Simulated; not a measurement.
**Notes on RbSbO$_{2}$**

```
CELL_PARAMETERS angstrom
4.03141 4.86239 0.00000
4.03141 -4.86239 0.00000
2.93237 0.00000 -4.71105
ATOMIC_POSITIONS crystal
Rb 0.64782 0.35218 0.75000
Rb 0.35218 0.64782 0.25000
Sb 0.08025 0.91975 0.75000
Sb 0.91975 0.08025 0.25000
O 0.78680 0.87420 0.70150
O 0.12580 0.21320 0.79850
O 0.21320 0.12580 0.29850
O 0.87420 0.78680 0.20150
```

Level: r2SCAN, no spin polarisation; 500 eV; 5×5×6 Γ-centred mesh; fermi-dirac occupations (width 0.0282 eV); the program, fixed geometry.

(1) What is the formation energy?

(2) What is the character of the valence top and the conduction bottom?

(3) Metal or insulator? Give the gap.

(4) What do density and ELF say about some of the short contacts?

Origin: a known structure type with other elements, at an estimated volume, so it need not be a known compound. Caveats: no spin-orbit coupling, which can shift this gap by tenths of an eV.

Results:

(1) -1.61 eV an atom against the elements' usual phases (free molecules for gases, crystals otherwise, with no correction for O₂ or N₂), so it is bound against them; other compounds may still compete. Relaxing would lower it.

(2) Within 0.7 eV of the edges, the states project mainly on O p (53 %), Sb p (26 %) and Sb s (15 %) below the gap and on Sb p (53 %) above it.

(3) The gap is 2.66 eV, indirect (the least direct gap found is 2.70 eV).

(4) Sb–O at 1.94 Å: least valence density 0.88 e/Å³ and ELF 0.32 there. Rb–O at 2.97 Å: least valence density 0.09 e/Å³ and ELF 0.03 there, a closed-shell (ionic or weak) contact. Both are smooth PAW fields, read partly inside the augmentation spheres.

The run behind this (8 atoms in its input) needed 3.1 min (wall time) on one thread (processor not recorded). The program was a development build.
